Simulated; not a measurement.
Level of theory: DFT PBE, scalar-relativistic, plane waves, PAW. Settings: cutoff 420 eV, Γ-centred meshes spaced at most about 0.3 Å⁻¹, and about 0.25 Å⁻¹ or finer for metals (2π included), Gaussian smearing. No spin polarisation.

Temperature and zero-point effects are left out.

Two relaxed structures of Ti3C2:

1.

```
CELL_PARAMETERS angstrom
3.07244 0.00000 0.00000
-1.53622 2.66081 0.00000
0.00000 0.00000 15.15277
ATOMIC_POSITIONS crystal
Ti 0.33333 0.66667 0.84444
Ti 0.66667 0.33333 0.34444
Ti 0.66667 0.33333 0.15556
Ti 0.33333 0.66667 0.65556
Ti 0.00000 0.00000 0.00000
Ti 0.00000 0.00000 0.50000
C 0.66667 0.33333 0.91437
C 0.33333 0.66667 0.41437
C 0.66667 0.33333 0.58563
C 0.33333 0.66667 0.08563
```

2.

```
CELL_PARAMETERS angstrom
3.09564 0.00000 0.00000
-1.54782 2.68090 0.00000
0.00000 0.00000 7.30789
ATOMIC_POSITIONS crystal
Ti 0.00000 0.00000 0.00000
Ti 0.33333 0.66667 0.67892
Ti 0.66667 0.33333 0.32108
C 0.33333 0.66667 0.17649
C 0.66667 0.33333 0.82351
```

Task: Which is lower in energy, and by how much?

Result: Cell 2 is lower, by 36 meV/atom. Cell 1 has space group P6_3/mmc (No. 194), 12.4 Å³/atom and no gap on its mesh; cell 2 has space group P-3m1 (No. 164), 12.1 Å³/atom and no gap. In cell 1, Ti on a site of symmetry 3m is surrounded by 3 C at 2.07 Å and 4 Ti at 2.86–2.95 Å; around Ti on a site of symmetry -3m lie 6 C at 2.20 Å; C is surrounded by 3 Ti at 2.07 Å and 3 Ti at 2.20 Å. In cell 2, around Ti on a site of symmetry -3m lie 6 C at 2.20 Å; Ti on a site of symmetry 3m is surrounded by 3 C at 2.08 Å; C is surrounded by 3 Ti at 2.08 Å and 3 Ti at 2.20 Å. Origin: cell 1, reached from a Materials Project cell; cell 2, invented. Shaken at random and relaxed again, cell 2 came back. Checks on cell 2: no imaginary mode on a 3×3×1 q mesh.
